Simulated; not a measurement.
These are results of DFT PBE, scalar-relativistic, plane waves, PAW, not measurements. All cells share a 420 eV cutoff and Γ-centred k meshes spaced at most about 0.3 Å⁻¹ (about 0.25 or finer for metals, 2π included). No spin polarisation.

These are static total energies at zero pressure.

Two forms of P3C were relaxed alike.

1. Space group P6_3/mmc (No. 194), hexagonal, a = 8.292 Å, c = 3.481 Å. P has 2 C at 2.14 Å and 2 P at 2.16 Å; C is surrounded by 6 P at 2.14 Å.

2. Space group Cmmm (No. 65), orthorhombic, a = 2.698 Å, b = 5.965 Å, c = 7.091 Å. P on a site of symmetry mm2 is surrounded by 2 C at 1.87 Å and 5 P at 2.59–2.70 Å; around P on a site of symmetry mmm lie 6 P at 2.62–2.70 Å; C has 4 P at 1.87 Å.

**Question.** Which is lower in energy, and by how much?

**Answer.** Cell 2 is lower, by 45 meV/atom. Cell 1 has space group P6_3/mmc (No. 194), 25.9 Å³/atom and no gap on its mesh; cell 2 has space group Cmmm (No. 65), 14.3 Å³/atom and no gap. Counting P atoms around C (those within 1.25 times the shortest such distance or 1.15 times the sum of covalent radii), cell 1 has C 6 and cell 2 has C 4. Cell 1 holds P–P units of three or more atoms (shortest 2.16 Å); in cell 2 the shortest P–P distance is 2.59 Å, near bonding range too. Even the lower one lies +1.07 eV/atom against the reference forms of the elements (uncorrected), so neither is stable at this level. Both come from invented guesses. The lowest form computed isn't among them: it has space group Im-3m (No. 229), 11.9 Å³/atom and lies 172 meV/atom below the best shown.

No dispersion correction is applied, so the spacing and binding between layers, chains or molecules are poorly described (P6_3/mmc, Cmmm), and this can change margins and order among such cells. In Cmmm an odd number of electrons in the primitive cell allows no gap without spin; a larger cell or a magnetic state could open one. Cells relaxed within their symmetry can be saddle points. Some structure types and database cells were kept out of the candidates from the start, so a known form may be missing.
